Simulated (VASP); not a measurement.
The system is TiO.

```
CELL_PARAMETERS angstrom
3.00943 0.00000 0.00000
-1.50472 2.60625 0.00000
0.00000 0.00000 2.93706
ATOMIC_POSITIONS crystal
Ti 0.00000 0.00000 0.00000
O 0.66667 0.33333 0.50000
```

The cell comes from a database or a generator and needn't be the stable form of this composition.

Base run:

```yaml
Program: VASP 6.6.1
Functional: PBEsol
Potentials_or_basis: VASP PAW PBE potentials, release 64 (Ti_sv, O)
Cutoff: 520 eV
k_mesh: 7 × 7 × 6
Occupations: gaussian, width 0.05 eV
Spin: collinear spin, ferromagnetic start
Starting_moments: "[1.0, 0.0] μB"
Fixed_moment: 2 μB
```

Its results: pressure -15.2 GPa; net moment 2.00 μB per cell.

Task: The run is repeated on the same cell with these changes: fixed moment from 2 μB to none; further incar settings from ALGO = Normal; EDIFF = 1e-06 to ALGO = Normal; EDIFF = 1e-06; NBANDS = 20. What comes out?

Result: Pressure -32.8 GPa; net moment 0.00 μB per cell.

Caveats: the PAW data sets were made with another functional, which shifts forces and pressure a little; the total moment is fixed, so each spin has its own Fermi level (some runs); the pressure on the cell as given is tens of GPa (some runs).

Time and hardware: of two timed runs behind this (PBEsol single point; inputs of 2 atoms), the shorter needed 9 s of wall time and the longer 11 s, on one MPI rank of Intel Xeon 6975P-C (Granite Rapids). Launch command: `mpirun -np 1 vasp_std > vasp.out`. The hosts were shared with other jobs.
